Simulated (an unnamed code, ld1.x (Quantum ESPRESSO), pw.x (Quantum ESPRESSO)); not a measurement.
Equation-of-state test of one TM potential (rhodium)

* Element: rhodium (Rh)
* Generator: ld1.x (Quantum ESPRESSO) 7.5
* Type: norm-conserving Troullier–Martins (Kleinman–Bylander form)
* Functional: PBE
* Relativity: scalar-relativistic
* Frozen core: [Ar] 3d10 4s2
* Valence charge: 15
* Reference configuration: 4p6 4d8 5s1 5p0
* Partial waves: 4p (bound): rc 1.75 bohr; 4d (bound): rc 1.85 bohr; 4f channel at 0.15 Ry: rc 2.00 bohr; 5s (bound): rc 2.45 bohr
* Local potential: the s channel
* Core correction: Bessel-smoothed model core, default radius (core density twice the valence density)

Atomic tests: cutoffs needed: 50 Ry and 80 Ry (the cutoffs (Ry, on a coarse ladder) from which the occupation-weighted sum of valence levels, in a spherical-Bessel basis at the reference potential, stays within 10 and 1 mRy of its value at 400 Ry); ghost test: no extra level below or beside the all-electron valence levels (p, d, f, s tested) (spherical-Bessel basis up to 400 Ry, 20 bohr box); configuration tests: 1 of 7 tests not solved or not reliable.

Crystal test: bcc Rh in pw.x 7.5, no spin, 15³ k-points, Fermi–Dirac smearing 0.01 Ry, cutoffs 100/400 Ry. The reference is all-electron LAPW (unnamed code) with the same functional, mesh and smearing; V0 and B0 come from Birch–Murnaghan fits to the pressures at five volumes. Errors are pseudo minus all-electron; Δ is the rms difference of the E(V) curves that follow from these fits, minima aligned, over ±6 % about the mean V0. Mesh and smearing are coarse, so the numbers serve the comparison and aren't converged zero-temperature values; the lattice is a test structure that the element need not adopt.

| V (Å³/atom) | P all-electron (GPa) | P pseudo (GPa) |
| --- | --- | --- |
| 13.809 | 13.17 | 63.32 |
| 14.173 | 5.98 | 52.68 |
| 14.536 | -0.18 | 43.57 |
| 14.899 | -5.45 | 35.45 |
| 15.263 | -9.97 | 28.31 |

All-electron: a0 = 3.074 Å (V0 = 14.52 Å³/atom), B0 = 228.7 GPa.

Pseudopotential: mean pressure error (GPa): +43.95. The pressure does not cross zero within the volumes sampled, so no fit is given. This is a poor potential for the solid. The free energy does not fall steadily as the cutoff rises, most likely since the density grid, which shrinks with it, is too coarse for the model core; the lower cutoffs are not converged. Atomic configuration tests: 1 of 7 tests not solved or not reliable.

Question: At the middle volume, how do free energy and pressure move when the wave cutoff is lowered (ecutrho kept at four times it)?

Answer:

```csv
cutoff (Ry),shift of F (meV/atom),shift of P (GPa)
45,+234.0,-48.30
60,-287.0,+21.54
80,+9.6,-3.18
```

The run at the middle volume (120 k-points, 7 iterations) took about 41 s on one core of a shared host (Intel(R) Xeon(R) Platinum 8259CL CPU @ 2.50GHz, 96 threads, 755 GiB, load 57).
